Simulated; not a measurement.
Trial structure of Nb3Ag, not yet relaxed:

```
CELL_PARAMETERS angstrom
4.50694 0.00000 0.00000
0.00000 4.50694 0.00000
0.00000 0.00000 3.52616
ATOMIC_POSITIONS crystal
Nb 0.00000 0.00000 0.50000
Nb 0.00000 0.50000 0.00000
Nb 0.50000 0.00000 0.00000
Ag 0.50000 0.50000 0.50000
```

Theory: DFT PBE, scalar-relativistic, plane waves, PAW. Settings: cutoff 420 eV, Γ-centred mesh 4×4×6 on the computed 4-atom cell, Gaussian smearing of 0.10 eV; no spin polarisation.

Energies over the elements count from the elements' standard structures at the same level, with no fitted energy shifts.

**Question.** Estimate its pressure, forces and energy as it stands.

**Answer.** The pressure is 0.0 GPa (the mean over three directions, positive in compression), the largest force is 0.00 eV/Å (symmetry fixes the atoms), and the energy is +0.21 eV/atom against the elements. The shortest distance is 2.86 Å.

**Question.** How much does it gain on relaxing, and where does it end?

**Answer.** Relaxing gains under 0.1 eV/atom (the start's value is from the coarse mesh, so the gain is rough) in 5 ionic steps and ends at +0.21 eV/atom on the finer mesh. The symmetry stays P4/mmm (No. 123). The volume per atom stays near 17.9 Å³. The shortest distance stays 2.86 Å (Nb–Ag and Nb–Nb). Conventional cell: a = 4.500 Å, c = 3.539 Å. Around Nb on a site of symmetry 4/mmm lie 8 Nb at 2.86 Å, 4 Ag at 3.18 Å and 2 Nb at 3.54 Å; Nb on a site of symmetry mmm is surrounded by 4 Ag at 2.86 Å, 4 Nb at 2.86 Å, 4 Nb at 3.18 Å and 2 Nb at 3.54 Å; around Ag lie 8 Nb at 2.86 Å, 4 Nb at 3.18 Å and 2 Ag at 3.54 Å.

The last run used a 10×10×14 mesh (in the run's order of axes) for its 4-atom cell and Gaussian smearing of 0.10 eV. The relaxation can't lower the symmetry of the start. A structure relaxed within its symmetry needn't be a true minimum.

Wall time of the runs with 4 atoms in the input, where recorded: PBE single point (2 runs), 2.2 to 11 s each; PBE cell relaxation, 85 s. They ran on one thread of Arm Neoverse V2. Launch command: `dft run input.yaml --threads 1 --pin off --max-ram 2560MiB --backend cpu --events-out ev --progress --plain --runs-dir out`. Each time covers all that its run computed. The hosts were shared, so the times are rough. The program was a development build.
